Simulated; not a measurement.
Si2N2O under strain: Field gradients at the nuclei

The cell is a diffraction structure from the COD, relaxed with PBE at fixed cell and then changed (z stretched by 1 %, ions relaxed).

```cif
data_structure
_symmetry_space_group_name_H-M 'P 1'
_symmetry_Int_Tables_number 1
_cell_length_a 5.2161
_cell_length_b 5.2161
_cell_length_c 4.8975
_cell_angle_alpha 90.000
_cell_angle_beta 90.000
_cell_angle_gamma 63.544
_cell_volume 119.30
loop_
_atom_site_label
_atom_site_type_symbol
_atom_site_fract_x
_atom_site_fract_y
_atom_site_fract_z
_atom_site_occupancy
Si1 Si 0.02434 0.32862 0.27633 1
Si2 Si 0.97566 0.67138 0.77633 1
Si3 Si 0.67138 0.97566 0.27633 1
Si4 Si 0.32862 0.02434 0.77633 1
N5 N 0.09111 0.34028 0.62112 1
N6 N 0.90889 0.65972 0.12112 1
N7 N 0.65972 0.90889 0.62112 1
N8 N 0.34028 0.09111 0.12112 1
O9 O 0.77868 0.22132 0.22111 1
O10 O 0.22132 0.77868 0.72111 1
```

Atom numbers follow the list; atoms alike are taken as one site, whose name carries the number of the first.

Method: Kohn–Sham DFT, PBE, plane waves and PAW, scalar-relativistic, 420 eV cutoff, Γ-centred 7×7×6 k-points, Fermi–Dirac smearing 0.02 eV.

V_zz is the principal component of the electric field gradient with the largest magnitude, η = (V_xx − V_yy)/V_zz and C_Q = eQV_zz/h.

14N: I = 1, Q = 20.44 mb; ¹⁷O: I = 5/2, Q = -25.58 mb. Nuclear quadrupole moments: year-2017 set (Pyykkö).

Q: What field gradients does the calculation give at each kind of site?

A: 

```json
{"site": "Si", "atoms (order as listed)": "1, 2, 3, 4", "first shell": "1 O at 1.63 Å, 3 N at 1.73 Å", "V_zz (10²¹ V/m²)": "-0.74", "η": "0.58", "C_Q (MHz)": "–"}
{"site": "N", "atoms (order as listed)": "5, 6, 7, 8", "first shell": "3 Si at 1.73 Å", "V_zz (10²¹ V/m²)": "-4.93", "η": "0.05", "C_Q (MHz)": "-2.44"}
{"site": "O", "atoms (order as listed)": "9, 10", "first shell": "2 Si at 1.63 Å, angle 147°", "V_zz (10²¹ V/m²)": "8.93", "η": "0.08", "C_Q (MHz)": "-5.52"}
```

At N V_zz stands upright on the plane through its three neighbours (within 2°). At O V_zz runs parallel to the line that joins its two neighbours (within 1°).

Si has no stable isotope with a ground-state quadrupole moment in the table, so no C_Q is given.

The relaxation (5 steps) took 21 s of wall time (76 s of CPU time) and 0.62 GiB at its peak, on 4 threads of Intel Xeon Platinum 8488C (Sapphire Rapids) (x86_64; 16 cores open to the job, memory cap 8.0 GiB, no GPU), a shared host with a load of 0.4 a core.
